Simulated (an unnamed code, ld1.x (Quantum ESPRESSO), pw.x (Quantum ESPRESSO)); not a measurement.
**Li (bcc): variants of one PAW potential in the solid**

lithium, PAW, made with ld1.x (Quantum ESPRESSO) 7.5 (LDA (PW92), scalar-relativistic). Core none, reference 1s2 2s1 2p0. Waves: 1s (bound): rcut 1.00, rcutus 1.10 bohr; 2s (bound): rcut 1.00, rcutus 1.10 bohr; 2p (bound, empty): rcut 3.60, rcutus 4.70 bohr; 2p channel at 1.25 Ry: rcut 3.60, rcutus 4.70 bohr; 3d channel at 0.1 Ry: rcut 3.55, rcutus 4.05 bohr. Local part: all-electron potential smoothed inside 3.80 bohr (lloc = -1). Core correction: none. Augmentation charge: PSQ, inside the norm-conserving radii.

Crystal test: bcc Li in pw.x 7.5, no spin, 14³ k-points, Fermi–Dirac smearing 0.01 Ry, cutoffs set for each file from its atomic test. The reference is all-electron LAPW (unnamed code) with the same functional, mesh and smearing; V0 and B0 come from Birch–Murnaghan fits to the pressures at five volumes. Errors are pseudo minus all-electron; Δ is the rms difference of the E(V) curves that follow from these fits, minima aligned, over ±6 % about the mean V0. Mesh and smearing are coarse, so the numbers serve the comparison and aren't converged zero-temperature values; the lattice is a test structure that the element need not adopt.

All-electron: a0 = 3.366 Å (V0 = 19.06 Å³/atom), B0 = 15.0 GPa.

Base: The largest radius (4.70 bohr) exceeds half the bond length (2.76 bohr), so the spheres overlap, which is one possible source of error among others. This is a poor potential for the solid. The pseudo pressure rises with volume over the whole range, a mechanical instability. Atomic configuration tests: test run stopped at test 6 of 6 (negative rho), 5 before it not solved.

2 further variants are left out: they gave no file fit for a test, a broken result, the same result as the base, or pressures whose basis-set error rivals the error shown.

A dash in a converged row means that the minimum lies outside the volumes sampled.

| change | cutoffs (Ry) | pw.x | a0 (Å) | a0 error (%) | B0 error (%) | Δ (meV/atom) | mean pressure error (GPa) |
| --- | --- | --- | --- | --- | --- | --- | --- |
| base | 85/680 | converged | – | – | – | – | -2.36 |
| local potential all-electron potential smoothed inside 2.98 bohr (lloc = -1) | 85/680 | converged | 3.344 | -0.65 | +4.8 | 1.3 | -0.31 |
| added wave 3d channel at 3.1 Ry: rcut 3.55, rcutus 4.05 bohr | 85/680 | converged | – | – | – | – | -2.42 |
| augmentation BG, radius 0.90 bohr | 85/680 | failed (c_bands: too many bands are not converged) | – | – | – | – | – |

Cost: 4 of the runs behind this took 1.1 to 2.6 s of wall time each, on one thread of Arm Neoverse V1. The hosts were shared with other jobs, which can slow a run.
